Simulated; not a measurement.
SiGeO4 on the sites of monoclinic HfO2 (relaxed group P2/c) at its r2SCAN geometry, run at 4 levels of theory. These are computed values for a non-magnetic cell that may be hypothetical; none is a measurement.

The PBE+SOC input:
```yaml
crystal:
  lattice:
    - [4.6036192663, -0.0470761667, 0.3692121726]
    - [-0.0484130136, 4.1974259122, -0.0060611062]
    - [-0.4140493151, 0.0026835657, 5.1629789446]
  atoms:
    - { symbol: Si, position: [0.2500002326, 0.4999999489, 0.6489244123] }
    - { symbol: Ge, position: [0.7500001462, 0.9999989649, 0.8377424713] }
    - { symbol: Si, position: [0.7499997674, 0.5000000511, 0.3510755877] }
    - { symbol: Ge, position: [0.2499998538, 1.0351e-06, 0.1622575287] }
    - { symbol: O, position: [0.4102550926, 0.7594593633, 0.8769579237] }
    - { symbol: O, position: [0.5707485746, 0.2776646592, 0.6086333173] }
    - { symbol: O, position: [0.5897449074, 0.2405406367, 0.1230420763] }
    - { symbol: O, position: [0.4292514254, 0.7223353408, 0.3913666827] }
    - { symbol: O, position: [0.0707483251, 0.2776648778, 0.3913670237] }
    - { symbol: O, position: [0.9102551082, 0.7594590528, 0.1230421289] }
    - { symbol: O, position: [0.9292516749, 0.7223351222, 0.6086329763] }
    - { symbol: O, position: [0.0897448918, 0.2405409472, 0.8769578711] }
kpoints:
  mp_grid: { grid: [6, 6, 6] }
  band_path:
    path:
      - [0.0, 0.0, 0.0]
      - [-3.108e-07, 0.0, 0.5]
      - [-0.5000003108, 0.0, 0.5]
      - [-0.5, 0.0, 0.0]
      - [-0.5, 0.5, 4.563e-07]
      - [-0.5000003108, 0.5, 0.5000004563]
      - [-3.108e-07, 0.5, 0.5000004563]
      - [0.0, 0.5, 4.563e-07]
      - [0.0, 0.0, -0.09375]
    npoints: 1
hamiltonian:
  xc: pbe
scf:
  occupations: { method: fixed }
  n_extra_bands: 14
magnetization:
  noncollinear: true
  spin_orbit: true
output:
  forces: true
  stress: true
  eigenvalues: true
```

Main results, then, where recorded, the levels near the gap in eV from the Fermi energy (columns number the bands from 0), one row a point of the path (Γ, Z, D, B, A, E, C₂, Y₂, Γ–Z (0.19)):
```
Crystal: 12 atoms, lattice volume = 100.396 Å³
Symmetry: 4 space group operations + 4 with time reversal
Magnetic group: BNS 13.66 (UNI 73)
```
```
Basis set: ecut = 420 eV, 1957 PW (Γ)
k-points: 80 of 216
SCF 1 converged in 10 iterations: F = -14405.801553 eV  dr2 = 8.21e-9
Free energy (F): -14405.801553 eV
Fermi energy:    10.403508 eV
--- Forces (eV/Å), atoms counted from 1 ---
  atom   1  Si      0.00005     0.00000    -0.00066
  atom   2  Ge      0.00512    -0.00003    -0.06390
  atom   3  Si    -0.00005      0.00000      0.00066
  atom   4  Ge    -0.00512      0.00003      0.06390
  atom   5  O     -0.09020    -0.19546      0.00530
  atom   6  O     -0.07885      0.00001    -0.13101
  atom   7  O       0.09020      0.19546    -0.00530
  atom   8  O       0.07885    -0.00001      0.13101
  atom   9  O     -0.09872      0.00014      0.11677
  atom  10  O     -0.08822    -0.19547    -0.01941
  atom  11  O       0.09872    -0.00014    -0.11677
  atom  12  O       0.08822      0.19547      0.01941
--- Stress (GPa, compression-positive) ---
       11.115450       0.036897       0.063094
        0.036897      10.176312       0.003038
        0.063094       0.003038      10.333513
  P = ⅓ Tr σ = 10.5418 GPa (105.418 kbar)
```
```tsv
band_78	band_79	band_80	band_81	band_82	band_83	band_84	band_85	band_86	band_87	band_88	band_89
-0.297	-0.297	-0.259	-0.259	0.000	0.000	3.514	3.514	5.877	5.877	8.212	8.212
-1.358	-1.358	-0.188	-0.188	-0.130	-0.130	5.400	5.400	5.494	5.494	8.770	8.770
-0.745	-0.745	-0.449	-0.449	-0.449	-0.449	6.028	6.028	6.028	6.028	8.904	8.904
-0.600	-0.600	-0.331	-0.331	-0.331	-0.331	5.577	5.577	5.577	5.577	8.323	8.323
-0.741	-0.741	-0.477	-0.477	-0.477	-0.477	5.188	5.188	5.188	5.188	7.454	7.454
-0.972	-0.972	-0.615	-0.615	-0.615	-0.615	5.609	5.609	5.609	5.609	8.265	8.265
-0.940	-0.940	-0.437	-0.437	-0.307	-0.307	5.405	5.405	6.585	6.585	8.237	8.237
-0.425	-0.425	-0.314	-0.314	-0.207	-0.207	5.388	5.388	5.620	5.620	7.655	7.655
-0.414	-0.414	-0.248	-0.248	0.001	0.001	3.654	3.654	5.898	5.898	8.316	8.316
```

With PBE+SOC the valence top lies at Γ–Z (0.19 of the way from Γ) and the conduction bottom at Γ, 3.512 eV higher; the smallest vertical gap, at Γ, is 3.514 eV. Least and direct gap differ so little that the kind isn't settled.

**Question.** In the first input these blocks are replaced (the band path and keys that only write files left aside):
```yaml
hamiltonian:
  xc: r2scan
scf:
  occupations: { method: fixed }
  n_extra_bands: 7
```
(magnetization left out)
What comes out?

**Answer.**
```
Basis set: ecut = 500 eV, 2565 PW (Γ)
k-points: 80 of 216
SCF 1 converged in 8 iterations: F = -14439.357186 eV  dr2 = 1.49e-8
Free energy (F): -14439.357186 eV
Fermi energy:    9.976295 eV
--- Forces (eV/Å), atoms counted from 1 ---
  atom   1  Si    -0.00001      0.00000      0.00006
  atom   2  Ge      0.00002     0.00000    -0.00026
  atom   3  Si      0.00001     0.00000    -0.00006
  atom   4  Ge    -0.00002      0.00000      0.00026
  atom   5  O       0.00054      0.00030    -0.00023
  atom   6  O       0.00014    -0.00070      0.00072
  atom   7  O     -0.00054    -0.00030      0.00023
  atom   8  O     -0.00014      0.00070    -0.00072
  atom   9  O       0.00025    -0.00070    -0.00069
  atom  10  O       0.00050      0.00030      0.00031
  atom  11  O     -0.00025      0.00070      0.00069
  atom  12  O     -0.00050    -0.00030    -0.00031
--- Stress (GPa, compression-positive) ---
        0.035348      -0.001865       0.000564
       -0.001865       0.032634      -0.000152
        0.000564      -0.000152       0.028369
  P = ⅓ Tr σ = 0.0321 GPa (0.321 kbar)
```
```tsv
band_39	band_40	band_41	band_42	band_43	band_44
-0.313	-0.271	0.000	4.280	6.675	9.135
-1.379	-0.195	-0.133	6.178	6.278	9.706
-0.762	-0.465	-0.465	6.826	6.826	9.898
-0.604	-0.344	-0.344	6.360	6.360	9.297
-0.768	-0.506	-0.506	5.964	5.964	8.386
-1.005	-0.648	-0.648	6.394	6.394	9.233
-0.954	-0.468	-0.337	6.186	7.399	9.243
-0.452	-0.336	-0.226	6.162	6.411	8.610
-0.432	-0.257	0.002	4.415	6.696	9.245
```
The r2SCAN gap is indirect, 4.278 eV (Γ–Z (0.19 of the way from Γ) to Γ), below the direct gap of 4.280 eV at Γ. Least and direct gap differ so little that the kind isn't settled. The mean stress is close to zero (0.03 GPa).

HSE06. Against the first input these blocks differ (the band path and keys that only write files left aside):
```yaml
kpoints:
  mp_grid: { grid: [4, 4, 4] }
hamiltonian:
  xc: hse06
scf:
  occupations: { method: fixed }
  n_extra_bands: 7
```
(magnetization left out)

```
Basis set: ecut = 420 eV, 1957 PW (Γ)
k-points: 30 of 64
SCF 1 stopped early in 2 iterations: F = -14405.612055 eV  dr2 = 6.14e-4
Exchange kernel: α = 0.2500, screened, ω = 0.2079 Å⁻¹, Wigner–Seitz truncation, v(0) = 1042.5955 eV·Å³, q-mesh 4×4×4
SCF 2 stopped early in 6 iterations: F = -14407.768417 eV  dr2 = 2.53e-6
hybrid outer 1: dexx = +3.784e-2 eV, tail = 1.24e-4 eV
SCF 3 converged in 6 iterations: F = -14407.768507 eV  dr2 = 1.26e-9
hybrid outer 2: dexx = +1.168e-6 eV, tail = 3.87e-8 eV, Δε = 3.13e-3 eV, ΔF = 1.10e-2 eV/Å
SCF 4 converged in 2 iterations: F = -14407.768507 eV  dr2 = 1.72e-10
hybrid outer 3: dexx = +7.382e-10 eV, tail = 6.16e-10 eV, Δε = 4.43e-5 eV, ΔF = 1.10e-4 eV/Å
Free energy (F): -14407.768507 eV
Fermi energy:    9.068280 eV
--- Forces (eV/Å), atoms counted from 1 ---
  atom   1  Si      0.00553    -0.00004    -0.06895
  atom   2  Ge      0.00057     0.00000    -0.00717
  atom   3  Si    -0.00553      0.00004      0.06895
  atom   4  Ge    -0.00057      0.00000      0.00717
  atom   5  O       0.02152      0.07691    -0.00047
  atom   6  O       0.00689      0.04250      0.00363
  atom   7  O     -0.02152    -0.07691      0.00047
  atom   8  O     -0.00689    -0.04250    -0.00363
  atom   9  O       0.00739      0.04250    -0.00252
  atom  10  O       0.02118      0.07691      0.00382
  atom  11  O     -0.00739    -0.04250      0.00252
  atom  12  O     -0.02118    -0.07691    -0.00382
--- Stress (GPa, compression-positive) ---
       -2.035013      -0.145350      -0.029577
       -0.145351      -1.437216      -0.011775
       -0.029577      -0.011775      -1.667628
  P = ⅓ Tr σ = -1.7133 GPa (-17.133 kbar)
```
```tsv
band_39	band_40	band_41	band_42	band_43	band_44
-0.359	-0.311	0.000	5.470	7.973	10.217
-1.388	-0.210	-0.173	7.462	7.580	10.918
-0.833	-0.524	-0.524	8.183	8.183	11.094
-0.619	-0.387	-0.387	7.667	7.667	10.426
-0.852	-0.577	-0.577	7.247	7.247	9.503
-1.096	-0.736	-0.736	7.713	7.713	10.395
-0.959	-0.545	-0.420	7.513	8.785	10.386
-0.505	-0.396	-0.274	7.453	7.719	9.725
-0.484	-0.295	0.000	5.607	8.001	10.331
```

The HSE06 gap is direct at Γ: 5.47 eV. The mean pressure at these positions is -1.7 GPa, compression counted positive. (The program warns that its thresholds are loose for a hybrid's stress.)

**Question.** Another run on the same cell gave
```
Basis set: ecut = 420 eV, 1957 PW (Γ)
k-points: 30 of 64
SCF 1 stopped early in 2 iterations: F = -14405.609836 eV  dr2 = 6.17e-4
SCF 2 stopped early in 6 iterations: F = -14408.839776 eV  dr2 = 5.56e-6
hybrid outer 1: dexx = +4.684e-2 eV, tail = 1.50e-4 eV
SCF 3 converged in 5 iterations: F = -14408.840025 eV  dr2 = 1.53e-9
hybrid outer 2: dexx = +1.886e-6 eV, tail = 5.60e-8 eV, Δε = 2.52e-3 eV, ΔF = 1.17e-2 eV/Å
SCF 4 converged in 2 iterations: F = -14408.840025 eV  dr2 = 3.82e-10
hybrid outer 3: dexx = +9.552e-10 eV, tail = 1.05e-9 eV, Δε = 9.09e-5 eV, ΔF = 1.39e-4 eV/Å
Free energy (F): -14408.840025 eV
Fermi energy:    8.669399 eV
--- Forces (eV/Å), atoms counted from 1 ---
  atom   1  Si      0.00465    -0.00003    -0.05795
  atom   2  Ge      0.00151    -0.00001    -0.01885
  atom   3  Si    -0.00465      0.00003      0.05795
  atom   4  Ge    -0.00151      0.00001      0.01885
  atom   5  O       0.02178      0.07510    -0.00172
  atom   6  O       0.00729      0.03893      0.00602
  atom   7  O     -0.02178    -0.07510      0.00172
  atom   8  O     -0.00729    -0.03893    -0.00602
  atom   9  O       0.00816      0.03893    -0.00482
  atom  10  O       0.02123      0.07510      0.00509
  atom  11  O     -0.00816    -0.03893      0.00482
  atom  12  O     -0.02123    -0.07510    -0.00509
--- Stress (GPa, compression-positive) ---
       -2.048408      -0.139806      -0.028086
       -0.139807      -1.531070      -0.011298
       -0.028086      -0.011298      -1.699525
  P = ⅓ Tr σ = -1.7597 GPa (-17.597 kbar)
```
```tsv
band_39	band_40	band_41	band_42	band_43	band_44
-0.364	-0.314	0.000	6.218	8.747	10.991
-1.393	-0.212	-0.178	8.235	8.350	11.694
-0.841	-0.530	-0.530	8.961	8.961	11.879
-0.622	-0.391	-0.391	8.441	8.441	11.208
-0.859	-0.583	-0.583	8.016	8.016	10.280
-1.105	-0.744	-0.744	8.486	8.486	11.178
-0.964	-0.552	-0.426	8.284	9.568	11.169
-0.510	-0.400	-0.279	8.224	8.493	10.505
-0.489	-0.299	0.000	6.356	8.775	11.106
```
Which level of theory and mesh gave it?

**Answer.** It is PBE0, judged by the exchange loop and the size of the gap (a near hybrid could fit too), on 4×4×4; the blocks that differ from the first input, but for the band path:
```yaml
kpoints:
  mp_grid: { grid: [4, 4, 4] }
hamiltonian:
  xc: pbe0
scf:
  occupations: { method: fixed }
  n_extra_bands: 7
```
(magnetization left out)
PBE0 gives a direct gap of 6.22 eV at Γ. With the atoms held, the mean pressure is -1.8 GPa (compression positive). The stress of a hybrid is loosely converged here.

Small level splittings and stresses of the hybrids carry the error of their coarser meshes.

Totals of different functionals, or with and without spin-orbit coupling, can't be compared.

Only the levels marked +SOC include spin-orbit coupling.

Timing: 7 timed runs behind this (inputs of 12 atoms) needed 9.6 to 73 s of wall time each (median 18 s), on one NVIDIA H100 GPU, with 2 threads of AMD EPYC 7R13 (Zen 3). Among them: r2SCAN single point, 9.6 s; PBE band structure, 10 s; r2SCAN relaxation, 16 s; PBE relaxation, 37 s; HSE06 single point, 71 s; PBE0 single point, 73 s. Each time covers all that its run computed. The hosts were shared, and the program was a development build.
